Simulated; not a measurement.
Elements on the sites of an ideal rock salt lattice, at a guessed lattice constant:

```
N Al Mo Hf W
1.0
     2.12390    2.12390    4.24780
    -2.12390   -2.12390    4.24780
     6.37170   -4.24780    2.12390
N Al Mo Hf W
10 3 2 3 2
Direct
  0.95000 0.75000 0.60000
  0.85000 0.25000 0.80000
  0.35000 0.75000 0.80000
  0.75000 0.75000 0.00000
  0.15000 0.75000 0.20000
  0.05000 0.25000 0.40000
  0.55000 0.75000 0.40000
  0.45000 0.25000 0.60000
  0.25000 0.25000 0.00000
  0.65000 0.25000 0.20000
  0.20000 0.00000 0.60000
  0.70000 0.50000 0.60000
  0.90000 0.50000 0.20000
  0.80000 0.00000 0.40000
  0.50000 0.50000 0.00000
  0.60000 0.00000 0.80000
  0.00000 0.00000 0.00000
  0.30000 0.50000 0.40000
  0.10000 0.50000 0.80000
  0.40000 0.00000 0.20000
```

Cell and atoms were relaxed without symmetry on coarser meshes and computed once more. The calculation used an electronic-structure code, DFT PBEsol, scalar-relativistic, plane waves, PAW.

Settings: cutoff 420 eV, Γ-centred mesh 7×7×5 on the computed 20-atom cell, Gaussian smearing of 0.10 eV; no spin polarisation.

The relaxation ran on 3×3×2 (shifted) and then 5×4×3 k points with a smearing of 0.1 eV, from sites shaken by 0.02 Å.

Question: What does the relaxation give?

Answer: A volume of 9.98 Å³/atom and no gap on the mesh. It lies 0.99 eV/atom below the elements' standard states (static lattices, no corrections for gases). The atoms leave their sites by 0.16 Å (root mean square) and 0.27 Å at most, and the cell stretches by up to 2.5 % at fixed volume.

```yaml
crystal:
  lattice:
    - [2.09550, 2.05832, 4.25851]
    - [-2.12537, -2.16450, 4.32646]
    - [6.55542, -4.48100, 2.17670]
  atoms:
    - { symbol: N, position: [0.94791, 0.75061, 0.59918] }
    - { symbol: N, position: [0.85756, 0.24881, 0.76760] }
    - { symbol: N, position: [0.35123, 0.73704, 0.76962] }
    - { symbol: N, position: [0.75385, 0.73461, 0.02982] }
    - { symbol: N, position: [0.15345, 0.74004, 0.19778] }
    - { symbol: N, position: [0.02472, 0.25312, 0.41112] }
    - { symbol: N, position: [0.55062, 0.73571, 0.41388] }
    - { symbol: N, position: [0.43589, 0.24385, 0.60746] }
    - { symbol: N, position: [0.24270, 0.26961, 0.02650] }
    - { symbol: N, position: [0.66869, 0.28244, 0.19202] }
    - { symbol: Al, position: [0.19516, 0.98969, 0.59798] }
    - { symbol: Al, position: [0.69452, 0.49436, 0.59620] }
    - { symbol: Al, position: [0.90960, 0.49776, 0.20688] }
    - { symbol: Mo, position: [0.78213, 0.00296, 0.38772] }
    - { symbol: Mo, position: [0.53057, 0.51093, 0.97555] }
    - { symbol: Hf, position: [0.59696, 0.98820, 0.80698] }
    - { symbol: Hf, position: [0.99871, 0.01104, 0.99903] }
    - { symbol: Hf, position: [0.30270, 0.48692, 0.39937] }
    - { symbol: W, position: [0.07357, 0.49069, 0.81451] }
    - { symbol: W, position: [0.42252, 0.01199, 0.21744] }
```

Spin-orbit coupling is left out, which matters for the bands of heavy elements. Spin polarisation was left out, and a magnetic state may lie lower.

Cost: 2 runs of about 18 core-minutes in all (earlier runs that led there not counted), on Intel Xeon Platinum 8259CL (Skylake/Cascade Lake) (shared hosts).